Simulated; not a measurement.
The calculation used DFT PBE, scalar-relativistic, plane waves, PAW. All cells share a 420 eV cutoff and Γ-centred k meshes spaced about 0.3 Å⁻¹ or finer (0.25 for metals, 2π included). No spin polarisation.

All energies are static (0 K, no zero-point motion).

Compare these two cells of Be7S, each relaxed at this level.

A.

```xyz
8
Lattice="3.5882 0.0000 0.0000 0.0915 4.5083 0.0000 1.7663 0.3644 4.9847" Properties=species:S:1:pos:R:3 pbc="T T T"
Be    3.4044    2.9362    4.7019
Be    3.4358    3.6003    0.2595
Be    3.3627    3.5649    2.6302
Be    1.5448    2.5493    3.5351
Be    3.3777    1.3422    0.5520
Be    1.5666    3.9772    1.4093
Be    3.3149    0.6882    4.3920
S     2.4879    1.0301    2.4144
```

B.

```xyz
8
Lattice="3.7257 0.0000 0.0000 -1.8628 3.2265 0.0000 0.0000 0.0000 6.7657" Properties=species:S:1:pos:R:3 pbc="T T T"
Be   -0.6144    1.0825    2.4305
Be    0.6182    3.2173    4.3353
Be   -1.2325    2.1532    4.3353
Be    1.2325    2.1532    2.4305
Be   -0.6182    3.2173    2.4305
Be    0.6144    1.0825    4.3353
Be    0.0000    2.1510    0.0000
S     0.0000    0.0000    0.0000
```

Question: Which form is favoured at zero pressure, and by what margin per atom?

Answer: They are level within the accuracy (4 meV/atom apart, with B the lower in these runs). A has space group P1 (No. 1), 10.1 Å³/atom and no gap on its mesh; B has space group P312 (No. 149), 10.2 Å³/atom and no gap. Counting Be atoms around S (those within 1.25 times the shortest such distance or 1.15 times the sum of covalent radii), A has S 5 and B has S 3. Even the lower one lies +0.15 eV/atom against the reference forms of the elements (uncorrected), so neither is stable at this level. In A, Be on its first site is surrounded by 10 Be at 2.12–2.37 Å; Be on its second site is surrounded by 10 Be at 2.10–2.37 Å; S has 5 Be at 2.09–2.17 Å and 1 Be at 2.69 Å; 5 more sites not described. In B, around Be on a site of symmetry 1 lie 9 Be at 2.13–2.28 Å, 1 Be at 2.73 Å and 1 S at 2.73 Å; around Be on a site of symmetry 32 lie 3 S at 2.15 Å and 6 Be at 2.73 Å; S is surrounded by 3 Be at 2.15 Å and 6 Be at 2.73 Å. Both come from trial cells of a structure search, whose lowest cell (Amm2, 9.8 Å³/atom) lies 20 meV/atom below the lower of the two.

The k mesh leaves some 4 meV/atom of noise in the energy of each metallic cell. With atoms moved at random, A came back. B had no clear such test and can be a saddle point. Some types were kept out of the candidates beforehand, so the set may lack a known form.

The near-degeneracy joins two quite different arrangements, so it does not point to one preferred bonding pattern. In B, the coordinates show flat honeycomb BeS sheets alternating with close-packed double layers of beryllium, a partial separation into sulfide and metal. A instead embeds sulfur in a more continuous beryllium network. Sulfur needs only two electrons to fill its valence shell, so at this composition most of the beryllium valence electrons remain in delocalised Be–Be states, consistent with the missing gap in both cells.

The layering in B probably gains little because the sheet holds beryllium and sulfur in planar threefold contact rather than the tetrahedral bonding of bulk BeS, while matching the sheet compresses the metal layers laterally relative to hcp beryllium. The positive energy against the elements understates the driving force for decomposition: zinc-blende BeS is strongly exothermic, so the natural products are BeS and beryllium metal, in keeping with the known chemistry of this system.

Time and hardware: 3 of the runs behind this (PBE cell relaxation; inputs of 8 atoms) took 82 s to 3.5 min of wall time each, on one thread of AMD EPYC 7R43 (Zen 3). Launch command: `dft run input.yaml --threads 1 --pin off --max-ram 2560MiB --backend cpu --events-out ev --progress --plain --runs-dir out`. The hosts were shared, and the program was a development build.
